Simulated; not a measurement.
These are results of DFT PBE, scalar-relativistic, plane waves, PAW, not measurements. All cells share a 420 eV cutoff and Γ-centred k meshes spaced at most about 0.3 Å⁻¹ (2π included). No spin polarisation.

Each guess is relaxed in cell and atoms at zero pressure, on a coarse mesh first where it starts far from rest and then on a converged one. The steps can't lower the symmetry of the start, but it can rise. Energies are static (0 K, no zero-point motion).

Two unrelaxed guesses for Ti2SnO6:

A. (collinear spin from parallel moments)

```
CELL_PARAMETERS angstrom
4.15646 -2.39973 0.00000
4.15646 2.39973 0.00000
0.00000 0.00000 5.56325
ATOMIC_POSITIONS crystal
Ti 0.45300 0.00000 0.16667
Ti 0.00000 0.54700 0.83333
Sn 0.54700 0.45300 0.50000
O 0.10500 0.30300 0.04833
O 0.59200 0.10500 0.38167
O 0.30300 0.59200 0.71500
O 0.89500 0.40800 0.61833
O 0.40800 0.69700 0.28500
O 0.69700 0.89500 0.95167
```

B. (collinear spin from parallel moments)

```
CELL_PARAMETERS angstrom
7.36318 -1.54184 0.00000
7.36318 1.54184 0.00000
-0.16723 0.00000 4.88778
ATOMIC_POSITIONS crystal
Ti 0.34230 0.34230 0.97989
Ti 0.65770 0.65770 0.02011
Sn 0.00000 0.00000 0.50000
O 0.43647 0.43647 0.68507
O 0.77481 0.77481 0.79736
O 0.09764 0.09764 0.80853
O 0.90236 0.90236 0.19147
O 0.22519 0.22519 0.20264
O 0.56353 0.56353 0.31493
```

**Question.** Which guess leads to the lower structure, and by how much?

**Answer.** B ends lower, by 81 meV/atom. A: C2 at 12.3 Å³/atom → C2 at 19.9 Å³/atom; B: C2/m at 12.3 Å³/atom → C2/m at 12.1 Å³/atom. Counting O atoms around Sn and Ti (those within 1.25 times the shortest such distance or 1.15 times the sum of covalent radii), the end of A has Ti 4, Sn 4 and the end of B has Ti 6, Sn 6. End of A. Conventional cell: a = 10.047 Å, b = 5.663 Å, c = 6.287 Å, β = 90.6°. Ti has 4 O at 1.82–1.83 Å; Sn is surrounded by 4 O at 1.96 Å; O on its first site is surrounded by 2 Ti at 1.82–1.83 Å; 2 more sites not described. End of B. Conventional cell: a = 14.434 Å, b = 3.069 Å, c = 4.905 Å, β = 90.5°. Ti has 6 O at 1.96–2.00 Å; Sn has 6 O at 2.06–2.11 Å; O on its first site is surrounded by 1 Ti at 1.98 Å and 2 Sn at 2.06 Å; 2 more sites not described.

Cells without such a test can be saddle points. Shaken at random and relaxed again, the end of A came back.
